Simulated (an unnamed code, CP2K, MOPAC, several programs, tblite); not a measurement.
Energy against volume for an ordered 4-atom cell of Zn2TeS on the zincblende lattice (P-4m2), at fixed shape and fractional coordinates, computed by several methods (PBE and r2SCAN, where shown, with plane waves in the unnamed code); the cell shown is that of r2SCAN. With free coordinates or axes held, a curve is too stiff, and on another method's shape its minimum isn't the method's own volume. It is tetragonal, P-4m2 (No. 115); conventional cell a = 4.082 Å, c = 5.724 Å, 23.85 Å³ an atom. S has 4 Zn at 2.39 Å; Zn has 2 S at 2.39 Å and 2 Te at 2.60 Å; Te has 4 Zn at 2.60 Å. Spin-unpolarised throughout. Whether this structure exists isn't addressed. Energies count from each curve's lowest point; fits are third-order Birch-Murnaghan.

```cif
data_structure
_symmetry_space_group_name_H-M 'P 1'
_symmetry_Int_Tables_number 1
_cell_length_a 4.0825
_cell_length_b 4.0825
_cell_length_c 5.7243
_cell_angle_alpha 90.000
_cell_angle_beta 90.000
_cell_angle_gamma 90.000
_cell_volume 95.40
loop_
_atom_site_label
_atom_site_type_symbol
_atom_site_fract_x
_atom_site_fract_y
_atom_site_fract_z
_atom_site_occupancy
S1 S 0.00000 0.00000 0.00000 1
Zn1 Zn 0.00000 0.50000 0.78134 1
Te1 Te 0.50000 0.50000 0.50000 1
Zn2 Zn 0.50000 0.00000 0.21866 1
```

light PBE (260 eV, its own mesh), on the shape of the cell shown:
```tsv
V (Å³/atom)	E (meV/atom)
21.943	114.80
22.897	66.12
23.851	11.03
24.805	0.00
25.759	35.44
26.713	30.84
```
The points scatter about a smooth fit, as a low cutoff and a light mesh can make them, so no fit is quoted.

PM7 (MOPAC), on the shape of the cell shown, as a cluster of 32 atoms at the zone centre:
```
V (Å³/atom)  E (meV/atom)
     20.989          0.00
     22.420         58.36
     23.851        173.54
     25.282        325.95
     26.713        499.58
```
The lowest point is an end point, so the minimum isn't bracketed.

Q: PBE/DZVP (CP2K), on the shape of the cell shown, gives
```tsv
V (Å³/atom)	E (meV/atom)
20.989	137.35
22.420	47.34
23.851	5.72
25.282	0.00
26.713	19.86
```
What equilibrium volume and bulk modulus follow?

A: V₀ = 24.84 Å³ an atom and B₀ = 55 GPa.

GFN2-xTB (tblite), on the shape of the cell shown, as a cluster of 32 atoms at the zone centre:

| V (Å³/atom) | E (meV/atom) |
| --- | --- |
| 20.989 | 293.63 |
| 22.420 | 156.45 |
| 23.851 | 70.15 |
| 25.282 | 21.24 |
| 26.713 | 0.00 |

The lowest point is an end point, so the minimum isn't bracketed.

GFN1-xTB (tblite), on the shape of the cell shown, as a cluster of 32 atoms at the zone centre:
```csv
V (Å³/atom),E (meV/atom)
20.989,402.71
22.420,222.45
23.851,105.42
25.282,35.26
26.713,0.00
```
This method gives a far smaller gap than DFT in a full basis, or none.
The lowest point is an end point, so the minimum isn't bracketed.

Spin-orbit coupling is left out, which matters wherever the heavy atoms make up the band edges.

Wall-clock times, where recorded: PBE single point in the unnamed code (6 runs, 4 atoms), 0.59 to 0.93 s each on 2 threads. They ran on Arm Neoverse V1. The times give a sense of scale. The hosts were shared, so the times are rough. The unnamed code was a development build.
